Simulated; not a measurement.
Level of theory: DFT PBE, scalar-relativistic, plane waves, PAW. Settings: cutoff 420 eV, Γ-centred meshes spaced at most about 0.3 Å⁻¹, and about 0.25 Å⁻¹ or finer for metals (2π included), Gaussian smearing. No spin polarisation.

Temperature and zero-point effects are left out.

Two relaxed structures of GeW:

A.

```cif
data_structure
_symmetry_space_group_name_H-M 'P6_3/mmc'
_symmetry_Int_Tables_number 194
_cell_length_a 3.1908
_cell_length_b 3.1908
_cell_length_c 7.2973
_cell_angle_alpha 90.000
_cell_angle_beta 90.000
_cell_angle_gamma 120.000
_cell_volume 64.34
loop_
_atom_site_label
_atom_site_type_symbol
_atom_site_symmetry_multiplicity
_atom_site_Wyckoff_symbol
_atom_site_fract_x
_atom_site_fract_y
_atom_site_fract_z
_atom_site_occupancy
Ge1 Ge 2 c 0.33333 0.66667 0.25000 1
W1 W 2 a 0.00000 0.00000 0.00000 1
```

B.

```cif
data_structure
_symmetry_space_group_name_H-M 'P-6m2'
_symmetry_Int_Tables_number 187
_cell_length_a 3.2120
_cell_length_b 3.2120
_cell_length_c 3.6089
_cell_angle_alpha 90.000
_cell_angle_beta 90.000
_cell_angle_gamma 120.000
_cell_volume 32.24
loop_
_atom_site_label
_atom_site_type_symbol
_atom_site_symmetry_multiplicity
_atom_site_Wyckoff_symbol
_atom_site_fract_x
_atom_site_fract_y
_atom_site_fract_z
_atom_site_occupancy
Ge1 Ge 1 a 0.00000 0.00000 0.00000 1
W1 W 1 f 0.66667 0.33333 0.50000 1
```

Question: Which form is favoured at zero pressure, and by what margin per atom?

Answer: B is lower, by 23 meV/atom. A has space group P6_3/mmc (No. 194), 16.1 Å³/atom and no gap on its mesh; B has the tungsten carbide type, space group P-6m2 (No. 187), 16.1 Å³/atom and no gap. Even the lower one lies +0.22 eV/atom against the reference forms of the elements (uncorrected), so neither is stable at this level. In A, Ge is surrounded by 6 W at 2.59 Å and 6 Ge at 3.19 Å; W is surrounded by 6 Ge at 2.59 Å. In B, around Ge lie 6 W at 2.59 Å; around W lie 6 Ge at 2.59 Å. Both come from invented guesses.

For metals, differences of a few meV/atom aren't resolved. Spin–orbit coupling, which can matter for W, is left out. Cells relaxed within their symmetry can be saddle points.
